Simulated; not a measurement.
Si: start and end of a relaxation

The guess for Si was made by a generator: 6-connected net of one element (I4_1/amd, No. 141). Lengths were set from tabulated atomic sizes, so they are only a guess.

start.cif

```cif
data_structure
_symmetry_space_group_name_H-M 'I4_1/amd:1'
_symmetry_Int_Tables_number 141
_cell_length_a 6.4738
_cell_length_b 6.4738
_cell_length_c 2.3354
_cell_angle_alpha 90.000
_cell_angle_beta 90.000
_cell_angle_gamma 90.000
_cell_volume 97.87
loop_
_atom_site_label
_atom_site_type_symbol
_atom_site_symmetry_multiplicity
_atom_site_Wyckoff_symbol
_atom_site_fract_x
_atom_site_fract_y
_atom_site_fract_z
_atom_site_occupancy
Si1 Si 8 d 0.00000 0.75000 0.62500 1
```

These are results of an electronic-structure code, DFT PBE, scalar-relativistic, plane waves, PAW, not measurements. Cutoff 420 eV, Gaussian smearing, Γ-centred meshes. Cell and atoms relax first on a coarse mesh and then on a finer one. In between, the cell is made exact in the group found at 0.06 Å. In metals the finer mesh still leaves noise of several meV/atom or more. The steps can't lower the symmetry of their start. No spin polarisation.

end.cif

```cif
data_structure
_symmetry_space_group_name_H-M 'I4_1/amd:1'
_symmetry_Int_Tables_number 141
_cell_length_a 6.9374
_cell_length_b 6.9374
_cell_length_c 2.5692
_cell_angle_alpha 90.000
_cell_angle_beta 90.000
_cell_angle_gamma 90.000
_cell_volume 123.65
loop_
_atom_site_label
_atom_site_type_symbol
_atom_site_symmetry_multiplicity
_atom_site_Wyckoff_symbol
_atom_site_fract_x
_atom_site_fract_y
_atom_site_fract_z
_atom_site_occupancy
Si1 Si 8 d 0.00000 0.75000 0.62500 1
```

The symmetry stays I4_1/amd (No. 141). The volume per atom grows by 26.3 %, from 12.2 to 15.5 Å³. The shortest distance goes from 2.34 Å (Si–Si) to 2.54 Å (Si–Si). The energy falls by about 0.31 eV/atom (the start's value is from the coarse mesh).

| Property | Result |
| --- | --- |
| Volume per atom | 15.46 Å³ |
| Density | 3.02 g/cm³ |
| Energy over the standard state | +0.44 eV/atom |
| Gap on the 18×18×18 mesh of the 4-atom cell | 0 eV (a metal) |

Energies count from the standard state of Si at the same level. It lies above the standard state, so it could only be metastable.

The last run used Gaussian smearing of 0.10 eV. A structure relaxed within its symmetry needn't be a true minimum. In all, the 3 runs took 2.4 min on 1 thread of Arm Neoverse V2, on a shared host. Another cell of Si relaxed alike, in Immm, lies 154 meV/atom lower, so this cell isn't the stable form at this level.
